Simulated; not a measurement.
input.yaml

```yaml
crystal:
  lattice:
    - [-1.9595385415, 1.6105108746, 1.4381057274]
    - [1.6105108746, -1.9595385415, 1.4381057274]
    - [3.7299072395, 3.7299072395, -2.0773505387]
  atoms:
    - { symbol: Ag, position: [0.958132099, 0.041867901, 1.0] }
    - { symbol: Ag, position: [0.791867901, 0.208132099, 0.5] }
hamiltonian:
  xc: pbe
  pseudopotentials:
    kind: paw_fr
    paw:
      Ag: "pseudopotentials/Ag.paw"
basis:
  ecutwfc: 420
  fft_grid_basis: typed
kpoints:
  mp_grid: { grid: [14, 14, 7], shift: [0, 0, 0] }
magnetization:
  noncollinear: true
  spin_orbit: true
scf:
  occupations: { method: fermi_dirac, width: 0.1 }
```

Output

```
Engine: dft, x86_64-unknown-linux-gnu
Pseudopotentials: kind: paw_fr
Pseudopotential: Ag, paw_fr, valence charge 19, recommended cutoff 420 eV (normal) 
Functional definition: PBE
  parameter kappa = 0.804
  parameter beta = 0.06672455060314922
  exchange = pbe_x(kappa = kappa, mu = beta*pi^2/3)
  correlation = pbe_c(beta = beta)
non-collinear run that drives no moment, with spin-orbit: no starting moment large enough to seed its density (crystal.atoms[].spin), no starting occupations that ask for one, no magnetisation constraint and no magnetic field, so the semilocal B_xc is pinned to zero
Crystal: 2 atoms, lattice volume = 35.711 Å³
Basis set: ecut = 420 eV, 701 PW (Γ)
Bands: 46, of which v1, the nominal top of the filled ones, is band 38 counted from 1 (37 counted from 0)
Symmetry: 4 space group operations + 4 with time reversal
Magnetic group: BNS 15.86 (UNI 93), of the structure as read, at distance tolerance 3.3e-5 Å
k-points: 372 of 1372
Projection manifold: j_resolved (fully-relativistic pseudo-atomic orbitals)
Non-local potential: Ag, projectors of the file, l = 0: 3, l = 1: 4, l = 2: 4, l = 3: 2
PAW form: soft (Blöchl's): semilocal exchange-correlation on the pseudo side does not see the compensation charge
PAW one-centre angular grid: Ag, 590 points (default); XC on 96 Gauss nodes
Initial density: superposition of atomic densities (chi_scale 0.1, normalization cell)
Initial wavefunctions: pseudopotential atomic-orbital guess
Functional: x = pbe(κ = 0.804, μ = 0.2195149727645171), c = pbe(β = 0.06672455060314922)
SCF iter   1: F=—  HF=-15186.262182 eV  |F-HF|=—  |Δ(HF+E_count)|=         —  Δρ=6.50e-2  dr2=1.65e0  dr2_m=0.00e0 (ungated)  ethr=3.10e-3  |M|=0.00e0 ∫|m|=0.00e0 μB  |m|>n=0.0e0 m-floor=0.0e0 τ_xc=0.0e0  β_m=0.30  ⟨swp⟩=8.2  Hψ=41090  notcnv=0  defer=178
spin=Noncollinear: Kerker preconditioning applied to the charge; magnetization (m_x, m_y, m_z) channels mix plain (no charge-response kernel on spin).
SCF iter   2: F=—  HF=-15185.970326 eV  |F-HF|=—  |Δ(HF+E_count)|=   2.92e-1  Δρ=3.92e-2  dr2=6.41e-1  dr2_m=0.00e0 (ungated)  ethr=3.10e-3  |M|=0.00e0 ∫|m|=0.00e0 μB  |m|>n=0.0e0 m-floor=0.0e0 τ_xc=0.0e0  β_m=0.52  ⟨swp⟩=2.0  Hψ=11013  notcnv=0  defer=852
SCF iter   3: F=—  HF=-15185.802087 eV  |F-HF|=—  |Δ(HF+E_count)|=   1.68e-1  Δρ=1.10e-2  dr2=2.22e-2  dr2_m=0.00e0 (ungated)  ethr=1.69e-3  |M|=0.00e0 ∫|m|=0.00e0 μB  |m|>n=0.0e0 m-floor=0.0e0 τ_xc=0.0e0  β_m=0.76  ⟨swp⟩=2.0  Hψ=13175  notcnv=0  defer=852
SCF iter   4: F=—  HF=-15185.804536 eV  |F-HF|=—  |Δ(HF+E_count)|=   2.45e-3  Δρ=2.65e-3  dr2=2.94e-3  dr2_m=0.00e0 (ungated)  ethr=5.83e-5  |M|=0.00e0 ∫|m|=0.00e0 μB  |m|>n=0.0e0 m-floor=0.0e0 τ_xc=0.0e0  β_m=0.88  ⟨swp⟩=3.0  Hψ=18849  notcnv=0  defer=852
SCF iter   5: F=—  HF=-15185.804300 eV  |F-HF|=—  |Δ(HF+E_count)|=   2.37e-4  Δρ=1.01e-3  dr2=2.75e-4  dr2_m=0.00e0 (ungated)  ethr=7.75e-6  |M|=0.00e0 ∫|m|=0.00e0 μB  |m|>n=0.0e0 m-floor=0.0e0 τ_xc=0.0e0  β_m=0.94  ⟨swp⟩=2.0  Hψ=12139  notcnv=0  defer=852
SCF iter   6: F=—  HF=-15185.804263 eV  |F-HF|=—  |Δ(HF+E_count)|=   3.63e-5  Δρ=1.44e-4  dr2=6.63e-6  dr2_m=0.00e0 (ungated)  ethr=7.24e-7  |M|=0.00e0 ∫|m|=0.00e0 μB  |m|>n=0.0e0 m-floor=0.0e0 τ_xc=0.0e0  β_m=0.97  ⟨swp⟩=2.2  Hψ=12816  notcnv=0  defer=852
SCF iter   7: F=—  HF=-15185.804268 eV  |F-HF|=—  |Δ(HF+E_count)|=   4.63e-6  Δρ=4.82e-5  dr2=7.94e-7  dr2_m=0.00e0 (ungated)  ethr=1.74e-8  |M|=0.00e0 ∫|m|=0.00e0 μB  |m|>n=0.0e0 m-floor=0.0e0 τ_xc=0.0e0  β_m=0.99  ⟨swp⟩=2.2  Hψ=12607  notcnv=0  defer=852
SCF iter   8: F=-15185.804268 eV  HF=-15185.804268 eV  |F-HF|=1.97e-9  |Δ(HF+E_count)|=   1.51e-8  Δρ=5.89e-6  dr2=1.35e-8  dr2_m=0.00e0 (ungated)  ethr=2.63e-10  |M|=0.00e0 ∫|m|=0.00e0 μB  |m|>n=0.0e0 m-floor=0.0e0 τ_xc=0.0e0  ⟨swp⟩=2.9  Hψ=17754  notcnv=0
SCF 1 converged in 8 iterations: F = -15185.804268 eV  dr2 = 1.35e-8
SCF converged after 8 iterations
Magnetization: |M| = 0.0000 μB,  M = (+0.0000, +0.0000, +0.0000) μB
Absolute magnetization: 0.0000 μB (∫|m|)
  site 0: m = (+0.0000, +0.0000, +0.0000) μB, |m| = 0.0000 μB  (R = 1.20 Å)
  site 1: m = (+0.0000, +0.0000, +0.0000) μB, |m| = 0.0000 μB  (R = 1.20 Å)
Free energy (F): -15185.804268 eV
Harris-Foulkes:  -15185.804268 eV  (|F-HF|=1.97e-9)
Internal energy: -15185.782563 eV  (E = F + TS)
E sigma→0 (E₀):  -15185.793415 eV
Entropy (-TS):   -0.021705 eV (-10.852 meV/atom)
Fermi energy:    16.332547 eV
--- Per-component energies (eV) ---
  E_band       = -503.226398
  E_kinetic    = 1054.133197
  E_local      = -4529.769298  (includes V_loc(G=0)·N_el)
  E_nonlocal   = 156.868330
  E_hartree    = 2053.313157
  E_xc         = -369.548295
  E_vxc        = -469.528066  (∫ρ·V_xc dr)
  E_paw        = -7806.868373  (= ΣΔE_a)
  E_vpaw       = -821.561695  (= ΣTr[D̂ρ^β])
  E_aug_tail   = 0.000649  (compensation charges beyond the density's cutoff)
  E_ewald      = -5743.911931
  E_smearing   = -0.021705  (= −TS)
  E_closure    = -0.000000  (closes the sum)
  Σ components = -15185.804268   (vs F -15185.804268, Δ=0.00e0)
```

Launched by

```sh
dft run input.yaml --threads 1 --pin off --max-ram 3584MiB --backend cpu --events-out ev --progress --plain --runs-dir out
```

On 1 thread of Intel(R) Xeon(R) Platinum 8259CL CPU @ 2.50GHz (Skylake/Cascade Lake) (shared host) this took about 99 s of wall time and 98 s of CPU time.
